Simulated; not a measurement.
## SnBr2: reading a single point

```xyz
12
Lattice="8.0325 0.0000 0.0000 0.0000 9.4900 0.0000 0.0000 0.0000 4.5662" Properties=species:S:1:pos:R:3 pbc="T T T"
Br    0.1767    8.0191    1.1415
Br    7.8558    1.4710    3.4246
Br    4.1930    6.2160    1.1415
Br    3.8396    3.2741    3.4246
Br    5.1730    0.7118    1.1415
Br    2.8596    8.7783    3.4246
Br    1.1567    4.0333    1.1415
Br    6.8759    5.4568    3.4246
Sn    1.8555    0.7023    1.1415
Sn    6.1770    8.7877    3.4246
Sn    5.8718    4.0427    1.1415
Sn    2.1608    5.4473    3.4246
```

The numbers come from plane-wave PAW DFT: PBE, no spin polarisation, 420 eV, 3×3×6 Γ-centred k points, fermi-dirac occupations (width 0.1 eV). Nothing was relaxed.

Task: What is the character of the valence top and the conduction bottom?

Result: Within 0.7 eV of the edges, the states project mainly on Br p (72 %) and Sn s (22 %) below the gap and on Sn p (73 %) and Br p (14 %) above it.

Task: Describe some of the short contacts.

Result: Br–Sn at 2.75 Å: least valence density 0.33 e/Å³ and ELF 0.37 there. Both are smooth PAW fields, read partly inside the augmentation spheres.

Task: Is there a gap, and of what kind?

Result: The gap is 2.57 eV, indirect (the least direct gap found is 2.75 eV). A semilocal functional usually gives too small a gap.

Task: Where is the largest force?

Result: The largest is on Br1 (and as large on other atoms): 0.38 eV/Å, components (-0.15, -0.35, 0.00). It makes 165° with the line to a nearest neighbour, Sn9 at 2.75 Å, pointing away from it.

Origin: a known structure type with other elements, at an estimated volume, so it need not be a known compound. Caveats: no spin-orbit coupling, which can shift this gap by tenths of an eV.

Timing: the run behind this (12 atoms in its input) took 86 s of wall time on one thread (processor not recorded). The program was a development build.
